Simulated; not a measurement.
# In3AuF3: rattling a relaxed structure

The cell was found from a structure generator's guess, not taken from experiment.

Level of theory: DFT PBE, scalar-relativistic, plane waves, PAW. Settings: cutoff 420 eV, Γ-centred mesh 6×6×6 on the computed 7-atom cell, Gaussian smearing of 0.10 eV; no spin polarisation.

The cell below (7 atoms, space group Pm-3m (No. 221)) is relaxed within its symmetry.

```cif
data_structure
_symmetry_space_group_name_H-M 'P 1'
_symmetry_Int_Tables_number 1
_cell_length_a 5.2798
_cell_length_b 5.2798
_cell_length_c 5.2798
_cell_angle_alpha 90.000
_cell_angle_beta 90.000
_cell_angle_gamma 90.000
_cell_volume 147.18
loop_
_atom_site_label
_atom_site_type_symbol
_atom_site_fract_x
_atom_site_fract_y
_atom_site_fract_z
_atom_site_occupancy
In1 In 0.50000 0.00000 0.00000 1
In2 In 0.00000 0.50000 0.00000 1
In3 In 0.00000 0.00000 0.50000 1
Au1 Au 0.00000 0.00000 0.00000 1
F1 F 0.00000 0.50000 0.50000 1
F2 F 0.50000 0.00000 0.50000 1
F3 F 0.50000 0.50000 0.00000 1
```

For the test it was strained at random (σ = 1.5 % a component), the atoms were moved at random (σ = 0.15 Å), and all was relaxed again on a coarse 4×4×4 mesh (in the run’s order of axes) with 0.20 eV smearing, with no symmetry imposed.

Spin–orbit coupling, which can matter for Au, is left out. An odd number of electrons in the primitive cell allows no gap without spin; a larger cell or a magnetic state could open one. The cell is a metal run without spin; a magnetic state may lie lower.

Task: What happens?

Result: It doesn't return. The energy falls by 89 meV/atom on that mesh, the volume changes by 10.7 %, and the end has space group Cm (No. 8) at a loose tolerance. Relaxed again on a 6×6×6 mesh with 0.10 eV smearing, the new structure lies 83 meV/atom below the first (mesh in the axes of the run's cell; the cell below is made exact in the group named). Space group Cm (No. 8), monoclinic, a = 7.749 Å, b = 7.630 Å, c = 5.470 Å, β = 90.9°. In on a site of symmetry m is surrounded by 2 F at 2.24 Å and 2 Au at 2.72–2.80 Å; In on a site of symmetry 1 is surrounded by 2 F at 2.23–2.24 Å and 2 Au at 2.74 Å; Au is surrounded by 6 In at 2.72–2.80 Å; F on a site of symmetry m has 2 In at 2.24 Å; 1 more site not described.

```yaml
crystal:
  lattice:
    - [3.87457, -3.81486, 0.00000]
    - [3.87457, 3.81486, 0.00000]
    - [-0.08870, 0.00000, 5.46970]
  atoms:
    - { symbol: In, position: [0.95903, 0.95903, 0.50910] }
    - { symbol: In, position: [0.50442, 0.04355, 0.96175] }
    - { symbol: In, position: [0.04355, 0.50442, 0.96175] }
    - { symbol: Au, position: [0.00569, 0.00569, 0.01734] }
    - { symbol: F, position: [0.45139, 0.45139, 0.92898] }
    - { symbol: F, position: [0.98795, 0.55234, 0.56058] }
    - { symbol: F, position: [0.55234, 0.98795, 0.56058] }
```

Wall-clock times with 7 atoms in the input, where recorded: PBE single point, 4.5 s; PBE cell relaxation (3 runs), 37 s to 7.7 min each. They ran on one thread of Arm Neoverse V1. Launch command: `dft run input.yaml --threads 1 --pin off --max-ram 2560MiB --backend cpu --events-out ev --progress --plain --runs-dir out`. The times give a sense of scale, and aren't a controlled comparison. The hosts were shared, and the program was a development build.
